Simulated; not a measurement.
Relaxed sheet of SiTeS (a trial structure of the 1H type):

```
CELL_PARAMETERS angstrom
3.29586 0.00000 0.00000
-1.64793 2.85430 0.00000
0.00000 0.00000 32.00000
ATOMIC_POSITIONS crystal
Si 0.00000 0.00000 0.50994
S 0.33333 0.66667 0.55183
Te 0.33333 0.66667 0.43823
```

Method: DFT PBE+D3(BJ), scalar-relativistic, plane waves, PAW. Settings: cutoff 420 eV, Γ-centred mesh 15×15×1 on the computed 3-atom cell, Gaussian smearing of 0.10 eV; no spin polarisation. The sheet is isolated along c (Coulomb cut-off).

Atoms relax at each strain; stress is positive in compression. Unstrained: gap none (metal or semimetal), thickness 3.635 Å.

(1) How does it respond to biaxial strain of -4, -2, +2, +4, +7 %?

Spin-orbit coupling is left out, which matters for the bands of heavy elements.

Results:

(1)
| strain (%) | ΔE (meV/cell) | σxx (N/m) | σyy (N/m) | gap | thickness (Å) |
| --- | --- | --- | --- | --- | --- |
| -4 | 145.9 | 6.96 | 6.96 | none (metal or semimetal) | 3.646 |
| -2 | 33.1 | 3.09 | 3.09 | none (metal or semimetal) | 3.640 |
| +2 | 31.7 | -2.44 | -2.44 | none (metal or semimetal) | 3.625 |
| +4 | 114.9 | -4.32 | -4.32 | none (metal or semimetal) | 3.610 |
| +7 | 316.2 | -6.36 | -6.36 | none (metal or semimetal) | 3.587 |

Wall-clock times with 3 atoms in the input, where recorded: PBE+D3(BJ) relaxation (5 runs), 92 s to 2.1 min each; PBE+D3(BJ) cell relaxation, 2.7 min. They ran on one thread (processor not recorded). This isn't a like-for-like benchmark. The program was a development build.
